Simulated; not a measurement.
Below is a relaxed structure of HfZr3Te8. The cell was found from a structure generator's guess, not taken from experiment.

All numbers below come from DFT PBE, scalar-relativistic, plane waves, PAW. Cutoff 420 eV, Γ-centred mesh, Gaussian smearing, no spin polarisation.

```
CELL_PARAMETERS angstrom
7.93995 0.00000 0.00000
-3.96998 6.87620 0.00000
0.00000 0.00000 7.09500
ATOMIC_POSITIONS crystal
Zr 0.00000 0.50000 0.00000
Zr 0.50000 0.00000 0.00000
Zr 0.50000 0.50000 0.00000
Hf 0.00000 0.00000 0.00000
Te 0.16566 0.33132 0.25289
Te 0.16566 0.83434 0.25289
Te 0.66667 0.33333 0.25406
Te 0.66868 0.83434 0.25289
Te 0.33132 0.16566 0.74711
Te 0.33333 0.66667 0.74594
Te 0.83434 0.16566 0.74711
Te 0.83434 0.66868 0.74711
```

Formation energies are uncorrected and refer to the elements' standard structures at the same level.

(1) What space group does it have?

(2) What is its formation energy per atom?

(3) Is it a metal?

Answers

(1) P-3m1 (No. 164), with Zr and Hf ordered on cadmium iodide sites. Conventional cell: a = 7.940 Å, c = 7.095 Å. Zr is surrounded by 6 Te at 2.92 Å; Hf has 6 Te at 2.90 Å; around Te on a site of symmetry m lie 1 Hf at 2.90 Å and 2 Zr at 2.92 Å; Te on a site of symmetry 3m is surrounded by 3 Zr at 2.92 Å.

(2) −0.88 eV/atom. It lies below the elements, which doesn't yet make it stable against other compounds or structures.

(3) Yes, bands cross the Fermi level on the 6×6×6 mesh.

The last run used a 6×6×6 mesh for its 12-atom cell and Gaussian smearing of 0.10 eV. Weakly bound directions are ill-defined at this level, which has no dispersion term. Spin–orbit coupling, which can matter for Hf and Te, is left out. The reference form of Te is held partly by dispersion forces, which this level lacks. Symmetry constrained the relaxation, so the result can be a saddle point.

Wall-clock times with 12 atoms in the input, where recorded: PBE single point (2 runs), 18 to 95 s each; PBE cell relaxation (2 runs), 2.2 to 9.1 min each. They ran on one thread of Arm Neoverse V2. Launch command: `dft run input.yaml --threads 1 --pin off --max-ram 2560MiB --backend cpu --events-out ev --progress --plain --runs-dir out`. The times give a sense of scale, and aren't a controlled comparison. The hosts were shared, so the times are rough. The program was a development build.
